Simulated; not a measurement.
# How settings move the G0W0 gap of CsCl (zincblende)

CsCl built on the zincblende prototype, relaxed with r2SCAN; one-shot G0W0 without spin-orbit coupling. Values at 0 K without nuclear motion; spin polarisation is off, and the phase may be a hypothetical one.

```cif
data_structure
_symmetry_space_group_name_H-M 'P 1'
_symmetry_Int_Tables_number 1
_cell_length_a 5.5234
_cell_length_b 5.5234
_cell_length_c 5.5234
_cell_angle_alpha 60.000
_cell_angle_beta 60.000
_cell_angle_gamma 60.000
_cell_volume 119.15
loop_
_atom_site_label
_atom_site_type_symbol
_atom_site_fract_x
_atom_site_fract_y
_atom_site_fract_z
_atom_site_occupancy
Cs1 Cs 0.00000 0.00000 0.00000 1
Cl1 Cl 0.25000 0.25000 0.25000 1
```

Gaps are read over the mesh points alone. G0W0 values are finite-basis, finite-mesh values.
```json
{"start": "PBE", "potentials": "PAW", "frequency model": "contour deformation", "mesh": "4×4×4", "empty bands": "448", "screening cutoff (eV)": "140", "Kohn-Sham gap (eV)": "4.33", "G0W0 gap (eV)": "7.07", "rough cost": "8 core-minutes"}
{"start": "PBE", "potentials": "PAW", "frequency model": "contour deformation", "mesh": "4×4×4", "empty bands": "823", "screening cutoff (eV)": "210", "Kohn-Sham gap (eV)": "4.33", "G0W0 gap (eV)": "7.18", "rough cost": "30 core-minutes"}
{"start": "HSE06", "potentials": "PAW", "frequency model": "contour deformation", "mesh": "4×4×4", "empty bands": "448", "screening cutoff (eV)": "140", "Kohn-Sham gap (eV)": "5.51", "G0W0 gap (eV)": "7.63", "rough cost": "11 core-minutes"}
{"start": "LDA", "potentials": "PAW", "frequency model": "contour deformation", "mesh": "4×4×4", "empty bands": "448", "screening cutoff (eV)": "140", "Kohn-Sham gap (eV)": "4.10", "G0W0 gap (eV)": "7.05", "rough cost": "6 core-minutes"}
{"start": "r2SCAN", "potentials": "PAW", "frequency model": "contour deformation", "mesh": "4×4×4", "empty bands": "448", "screening cutoff (eV)": "140", "Kohn-Sham gap (eV)": "4.93", "G0W0 gap (eV)": "7.40", "rough cost": "7 core-minutes"}
{"start": "PBE", "potentials": "PAW", "frequency model": "Godby-Needs pole", "mesh": "4×4×4", "empty bands": "448", "screening cutoff (eV)": "140", "Kohn-Sham gap (eV)": "4.33", "G0W0 gap (eV)": "7.04", "rough cost": "9 core-minutes"}
{"start": "PBE", "potentials": "PAW", "frequency model": "contour deformation", "mesh": "4×4×4", "empty bands": "193", "screening cutoff (eV)": "80", "Kohn-Sham gap (eV)": "4.33", "G0W0 gap (eV)": "6.88", "rough cost": "60 core-seconds"}
{"start": "PBE", "potentials": "norm-conserving", "frequency model": "contour deformation", "mesh": "4×4×4", "empty bands": "448", "screening cutoff (eV)": "140", "Kohn-Sham gap (eV)": "4.33", "G0W0 gap (eV)": "7.07", "rough cost": "9 core-minutes"}
```

G0W0 moves the gap on the mesh from 4.33 eV (PBE) to 7.18 eV (W to Γ). Renormalisation factors Z lie between 0.79 and 0.89.

Raising bands and cutoff together moves the gap by +0.19 eV (80 to 140 eV), then +0.11 eV (140 to 210 eV); the last step is still large, so the basis limit isn't reached. Starting from HSE06 (5.51 eV against PBE's 4.33 eV) gives 7.63 eV, +0.56 eV from G0W0@PBE at the same screening cutoff. Starting from LDA (4.10 eV against PBE's 4.33 eV) gives 7.05 eV, -0.02 eV from G0W0@PBE at the same screening cutoff. Starting from r2SCAN (4.93 eV against PBE's 4.33 eV) gives 7.40 eV, +0.33 eV from G0W0@PBE at the same screening cutoff. The Godby-Needs plasmon pole differs from contour deformation by -0.03 eV. Norm-conserving potentials (wave cutoff 789 eV against 420 eV) shift the quasiparticle gap by 0.00 eV and the PBE gap by 0.00 eV. r2SCAN runs take a wave cutoff of 500 eV.

Hardware for the timed runs behind this: 2 threads of Arm Neoverse V2. The hosts were shared with other jobs. The program was a development build.
